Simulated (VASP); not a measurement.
# Co2Si12H (an interface model) in VASP: work function with LDA

Aim: the work function of Co2Si12H (an interface model) with LDA.

Program: VASP 6.6.1. These are calculated values, not measurements. Logs are shortened: lines on timing, memory, paths and dates and some standing lists are left out, and cuts for length are marked.

### 1 Starting point

The cell holds a interface, 15 atoms: a = 3.821 Å, b = 3.821 Å, c = 30.287 Å, α = 90.00°, β = 90.00°, γ = 120.00°.

The cell was built by a generator and needn't be a form met in nature.

### 2 Work function, LDA

INCAR reads:

```
  PREC = Accurate
  ENCUT = 520
  EDIFF = 1E-6
  ISMEAR = 1
  SIGMA = 0.1
  LREAL = F
  LASPH = T
  NELM = 150
  ALGO = Normal
  ISIF = 2
  LWAVE = F
  LCHARG = T
  LDIPOL = T
  IDIPOL = 3
  DIPOL = 0.5 0.5 0.526
  LELF = T
  LVHAR = T
  LVACPOTAV = T
```

KPOINTS reads:

```
Automatic mesh
0
Gamma
  10 10 1
```

POSCAR reads:

```
Co2Si12H                                
1.0
    3.8205120900      0.0000000000      0.0000000000
   -1.9102560000      3.3086605700      0.0000000000
    0.0000000000      0.0000000000     30.2871184600
  Si              Co              H             
    12     2     1
Direct
     0.0000000000000000    1.0000000000000000    0.2494738220554935
     0.6666669999999968    0.3333330000000032    0.2744035644168715
     0.6666669999999968    0.3333330000000032    0.3515651773097351
     0.3333330000000032    0.6666669999999968    0.3773041055205537
     0.3333330000000032    0.6666669999999968    0.4545120615391585
     0.0000000000000000    0.0000000000000000    0.4802410297448076
     0.0000000000000000    0.0000000000000000    0.5574900497850327
     0.6666669999999968    0.3333330000000032    0.5830808218342548
     0.6666669999999968    0.3333330000000032    0.6604974271960353
     1.0000000000000000    0.0000000000000000    0.6994909069324232
     0.3333340000000007    0.6666659999999993    0.7534981337068901
     0.6666669999999968    0.3333330000000032    0.7939663274566605
     0.3333340000000007    0.6666659999999993    0.6793801281215222
     0.0000000000000000    0.0000000000000000    0.7741177356209232
     0.0000000000000000    1.0000000000000000    0.1997560687596441
```

Potentials or basis: VASP PAW LDA potentials, release 64 (Si, Co, H).

Run with:

```
$ cat potpaw_LDA.64/Si/POTCAR potpaw_LDA.64/Co/POTCAR potpaw_LDA.64/H/POTCAR > POTCAR
$ mpirun -np 1 vasp_std > vasp.out
```

OUTCAR:

```text
PREC = Accurate
   ENCUT = 520
   EDIFF = 1E-6
   ISMEAR = 1
   LREAL = F
   LASPH = T
   NELM = 150
   ISIF = 2

 ion  position               nearest neighbor table
   1  0.000  0.000  0.249-  15 1.51   2 2.33   2 2.33   2 2.33
   2  0.667  0.333  0.274-   1 2.33   1 2.33   1 2.33   3 2.34
   3  0.667  0.333  0.352-   2 2.34   4 2.34   4 2.34   4 2.34
   4  0.333  0.667  0.377-   5 2.34   3 2.34   3 2.34   3 2.34
   5  0.333  0.667  0.455-   4 2.34   6 2.34   6 2.34   6 2.34
   6  0.000  0.000  0.480-   5 2.34   5 2.34   5 2.34   7 2.34
   7  0.000  0.000  0.557-   8 2.34   8 2.34   8 2.34   6 2.34
   8  0.667  0.333  0.583-   7 2.34   7 2.34   7 2.34   9 2.34
   9  0.667  0.333  0.660-  13 2.28  13 2.28  13 2.28   8 2.34  10 2.50  10 2.50  10 2.50
  10  0.000  0.000  0.699-  14 2.26  13 2.29  13 2.29  13 2.29   9 2.50   9 2.50   9 2.50  11 2.75
                            11 2.75  11 2.75
  11  0.333  0.667  0.753-  13 2.24  14 2.29  14 2.29  14 2.29  12 2.52  12 2.52  12 2.52  10 2.75
                            10 2.75  10 2.75
  12  0.667  0.333  0.794-  14 2.29  14 2.29  14 2.29  11 2.52  11 2.52  11 2.52
  13  0.333  0.667  0.679-  11 2.24   9 2.28   9 2.28   9 2.28  10 2.29  10 2.29  10 2.29
  14  0.000  0.000  0.774-  10 2.26  12 2.29  12 2.29  12 2.29  11 2.29  11 2.29  11 2.29
  15  0.000  0.000  0.200-   1 1.51

  LATTYP: Found a hexagonal cell.
 ALAT       =     3.8205120900
 C/A-ratio  =     7.9275023208

  Lattice vectors:

 A1 = (   3.8205120900,   0.0000000000,   0.0000000000)
 A2 = (  -1.9102560000,   3.3086605700,   0.0000000000)
 A3 = (   0.0000000000,   0.0000000000,  30.2871184600)

Analysis of symmetry for initial positions (statically):
=====================================================================
 Subroutine PRICEL returns:
 Original cell was already a primitive cell.

 Routine SETGRP: Setting up the symmetry group for a
 hexagonal supercell.

 Subroutine GETGRP returns: Found  6 space group operations
 (whereof  6 operations were pure point group operations)
 out of a pool of 24 trial point group operations.

The static configuration has the point symmetry C_3v.

Analysis of symmetry for dynamics (positions and initial velocities):
=====================================================================
 Subroutine PRICEL returns:
 Original cell was already a primitive cell.

 Routine SETGRP: Setting up the symmetry group for a
 hexagonal supercell.

 Subroutine GETGRP returns: Found  6 space group operations
 (whereof  6 operations were pure point group operations)
 out of a pool of 24 trial point group operations.

The dynamic configuration has the point symmetry C_3v.

 Subroutine INISYM returns: Found  6 space group operations
 (whereof  6 operations are pure point group operations),
 and found     1 'primitive' translations

----------------------------------------------------------------------------------------

                                     Primitive cell

  volume of cell :     382.8527

  direct lattice vectors                    reciprocal lattice vectors
     3.820512090  0.000000000  0.000000000     0.261745016  0.151118550  0.000000000
    -1.910256000  3.308660570  0.000000000     0.000000000  0.302237107  0.000000000
     0.000000000  0.000000000 30.287118460     0.000000000  0.000000000  0.033017337

  length of vectors
     3.820512090  3.820512106 30.287118460     0.302237109  0.302237107  0.033017337

  position of ions in fractional coordinates (direct lattice)
     0.000000000  0.000000000  0.249473822
     0.666667000  0.333333000  0.274403564
     0.666667000  0.333333000  0.351565177
     0.333333000  0.666667000  0.377304106
     0.333333000  0.666667000  0.454512062
     0.000000000  0.000000000  0.480241030
     0.000000000  0.000000000  0.557490050
     0.666667000  0.333333000  0.583080822
     0.666667000  0.333333000  0.660497427
     0.000000000  0.000000000  0.699490907
     0.333334000  0.666666000  0.753498134
     0.666667000  0.333333000  0.793966327
     0.333334000  0.666666000  0.679380128
     0.000000000  0.000000000  0.774117736
     0.000000000  0.000000000  0.199756069

  ion indices of the primitive-cell ions
   primitive index   ion index
[... 40 lines left out ...]
 Found     14 irreducible k-points:

 Following reciprocal coordinates:
            Coordinates               Weight
  0.000000  0.000000  0.000000      1.000000
  0.100000 -0.000000  0.000000      6.000000
  0.200000 -0.000000  0.000000      6.000000
  0.300000 -0.000000  0.000000      6.000000
  0.400000 -0.000000  0.000000      6.000000
  0.500000 -0.000000  0.000000      3.000000
  0.100000  0.100000  0.000000      6.000000
  0.200000  0.100000  0.000000     12.000000
  0.300000  0.100000  0.000000     12.000000
  0.400000  0.100000  0.000000     12.000000
  0.200000  0.200000  0.000000      6.000000
  0.300000  0.200000  0.000000     12.000000
  0.400000  0.200000  0.000000      6.000000
  0.300000  0.300000  0.000000      6.000000
   k-points           NKPTS =     14   k-points in BZ     NKDIM =     14   number of bands    NBANDS=     41
   number of dos      NEDOS =    301   number of ions     NIONS =     15
   total plane-waves  NPLWV = 188160
   dimension x,y,z NGX =    28 NGY =   28 NGZ =  240
   dimension x,y,z NGXF=    56 NGYF=   56 NGZF=  480
   ions per type =              12   2   1
   NGX,Y,Z   is equivalent  to a cutoff of  12.18, 12.18, 13.17 a.u.
   NGXF,Y,Z  is equivalent  to a cutoff of  24.37, 24.37, 26.35 a.u.
 SYSTEM =  unknown system
   PREC   = accura    normal or accurate (medium, high low for compatibility)
   ISTART =      0    job   : 0-new  1-cont  2-samecut
   ICHARG =      2    charge: 1-file 2-atom 10-const
   ISPIN  =      1    spin polarized calculation?
   LNONCOLLINEAR =      F non collinear calculations
   LSORBIT =      F    spin-orbit coupling
   LASPH  =      T    aspherical Exc in radial PAW
   ENCUT  =  520.0 eV  38.22 Ry    6.18 a.u.   7.10  7.10 56.31*2*pi/ulx,y,z
   NELM   =    150;   NELMIN=  2; NELMDL= -5     # of ELM steps
   EDIFF  = 0.1E-05   stopping-criterion for ELM
   LREAL  =      F    real-space projection
   EDIFFG = 0.1E-04   stopping-criterion for IOM
   NSW    =      0    number of steps for IOM
   IBRION =     -1    ionic relax: 0-MD 1-quasi-New 2-CG
   NFREE  =      0    steps in history (QN), initial steepest desc. (CG)
   ISIF   =      2    stress and relaxation
   ISYM   =      2    0-nonsym 1-usesym 2-fastsym
   POTIM  = 0.5000    time-step for ionic-motion
   TEBEG  =    0.0;   TEEND  =   0.0 temperature during run
   PSTRESS=    0.0 pullay stress
   NELECT =      67.0000    total number of electrons
   NUPDOWN=      -1.0000    fix difference up-down
   EMIN   =  10.00;   EMAX   =-10.00  energy-range for DOS
   EFERMI =   0.00;   METHOD = LEGACY
   ISMEAR =     1;   SIGMA  =   0.10  broadening in eV -4-tet -1-fermi 0-gaus
   EFERMI_NEDOS =   21; number of points for ismear=-14 and -15
   IALGO  =     38    algorithm
   IMIX   =      4    mixing-type and parameters
     AMIX     =   0.40;   BMIX     =  1.00
     AMIX_MAG =   1.60;   BMIX_MAG =  1.00
  volume/ion in A,a.u.               =      25.52       172.24
  Fermi-wavevector in a.u.,A,eV,Ry     =   0.915706  1.730433 11.408712  0.838517
  Thomas-Fermi vector in A             =   2.040478
   LORBIT       =      0    0 simple, 1 ext, 2 COOP (PROOUT), +10 PAW based schemes
   GGA     = CA    functional components
   LHFCALC =     F    Hartree Fock is set to
   AEXX    =    0.0000 exact exchange contribution
   IVDW    =     0    specifies the selected vdW correction
   LEPSILON=     F    determine dielectric tensor
   LRPA    =     F    only Hartree local field effects (RPA)
 non-spin polarized calculation
 Methfessel and Paxton  Order N= 1 SIGMA  =   0.10
  energy-cutoff  :      520.00
  volume of cell :      382.85
 maximum number of plane-waves:     10371
   NGX = 15   NGY = 15   NGZ =113

 dipolmoment           0.000000      0.000000     -0.337666 electrons x Angstroem

 number of electron      66.9999992 magnetization

 dipolmoment           0.000000      0.000000      0.038197 electrons x Angstroem

 Free energy of the ion-electron system (eV)
  ---------------------------------------------------
  ext. energy  EPLUGINS =         0.00000000
  ---------------------------------------------------
  free energy    TOTEN  =       -92.67811415 eV

  energy without entropy =      -92.67402928  energy(sigma->0) =      -92.67675253

 E-fermi :   2.6626     XC(G=0):  -7.0049

 val. band max:        2.6485260566   @ k =   0.3000   0.3000   0.0000
 cond. band min:       2.6925991914   @ k =   0.1000  -0.0000   0.0000
 fundamental gap:      0.0440731347
 Fermi energy:         2.6625992411

 k-point     1 :       0.0000    0.0000    0.0000
  band No.  band energies     occupation
      1     -10.1968      2.00000
      2      -9.4146      2.00000
      3      -9.0321      2.00000
      4      -8.5314      2.00000
      5      -8.0604      2.00000
      6      -7.5059      2.00000
[... 605 lines left out ...]
     40       5.8011      0.00000
     41       5.8270      0.00000

------------------------ aborting loop because EDIFF is reached ----------------------------------------

  FORCE on cell =-STRESS in cart. coord.  units (eV):
  Direction    XX          YY          ZZ          XY          YZ          ZX
  --------------------------------------------------------------------------------------
  -------------------------------------------------------------------------------------
  Total       -1.5116770     -1.5116771      0.0163808     -0.0000000     -0.0000000     -0.0000000
  in kB       -6.3261262     -6.3261263      0.0685509     -0.0000001     -0.0000000     -0.0000000
  external PRESSURE =      -4.1945672 kB  Pullay stress =       0.0000000 kB

 VOLUME and BASIS-vectors are now :
 -----------------------------------------------------------------------------
  energy-cutoff  :      520.00
  volume of cell :      382.85
      direct lattice vectors                 reciprocal lattice vectors
     3.820512090  0.000000000  0.000000000     0.261745016  0.151118550  0.000000000
    -1.910256000  3.308660570  0.000000000     0.000000000  0.302237107  0.000000000
     0.000000000  0.000000000 30.287118460     0.000000000  0.000000000  0.033017337

 POSITION                                       TOTAL-FORCE (eV/Angst)
 -----------------------------------------------------------------------------------
      0.00000      0.00000      7.55584        -0.000000     -0.000000      0.008044
      1.91026      1.10289      8.31089         0.000000      0.000000     -0.001134
      1.91026      1.10289     10.64790        -0.000000      0.000000     -0.005737
     -0.00000      2.20577     11.42745         0.000000     -0.000000     -0.000822
     -0.00000      2.20577     13.76586         0.000000     -0.000000      0.006491
      0.00000      0.00000     14.54512        -0.000000     -0.000000     -0.000840
      0.00000      0.00000     16.88477        -0.000000      0.000000     -0.007192
      1.91026      1.10289     17.65984        -0.000000      0.000000      0.002929
      1.91026      1.10289     20.00456        -0.000000     -0.000000      0.002159
      0.00000      0.00000     21.18556         0.000000      0.000000      0.000013
      0.00000      2.20577     22.82129         0.000000     -0.000000     -0.004484
      1.91026      1.10289     24.04695         0.000000     -0.000000     -0.000315
      0.00000      2.20577     20.57647         0.000000     -0.000000     -0.001546
      0.00000      0.00000     23.44580         0.000000     -0.000000      0.003808
      0.00000      0.00000      6.05004        -0.000000     -0.000000     -0.001374
 -----------------------------------------------------------------------------------
    total drift:                               -0.000131      0.000075      0.001086

  FREE ENERGIE OF THE ION-ELECTRON SYSTEM (eV)
  ---------------------------------------------------
  free  energy   TOTEN  =       -92.6781141519 eV

  energy  without entropy=      -92.6740292788  energy(sigma->0) =      -92.67675253

 vacuum level on the upper side and lower side of the slab         7.789         7.242
```

It took 11 min on 1 thread of Intel Xeon 6975P-C (Granite Rapids), shared host; peak memory 0.49 GiB.

Results:

* Free energy: -92.6781 eV
* Largest force: 0.008 eV/Å
* Band gap on the k mesh: none (metal or under the smearing width)
* Work function of the upper face: 5.13 eV
* Work function of the lower face: 4.58 eV

Forces on the atoms (eV/Å):
```
Si   0.000  0.000  0.008
Si   0.000  0.000 -0.001
Si   0.000  0.000 -0.006
Si   0.000  0.000 -0.001
Si   0.000  0.000  0.006
Si   0.000  0.000 -0.001
Si   0.000  0.000 -0.007
Si   0.000  0.000  0.003
Si   0.000  0.000  0.002
Si   0.000  0.000  0.000
Si   0.000  0.000 -0.004
Si   0.000  0.000  0.000
Co   0.000  0.000 -0.002
Co   0.000  0.000  0.004
H    0.000  0.000 -0.001
```

Spin polarisation is off, so any magnetic state and its effect on volume and gap are missing.
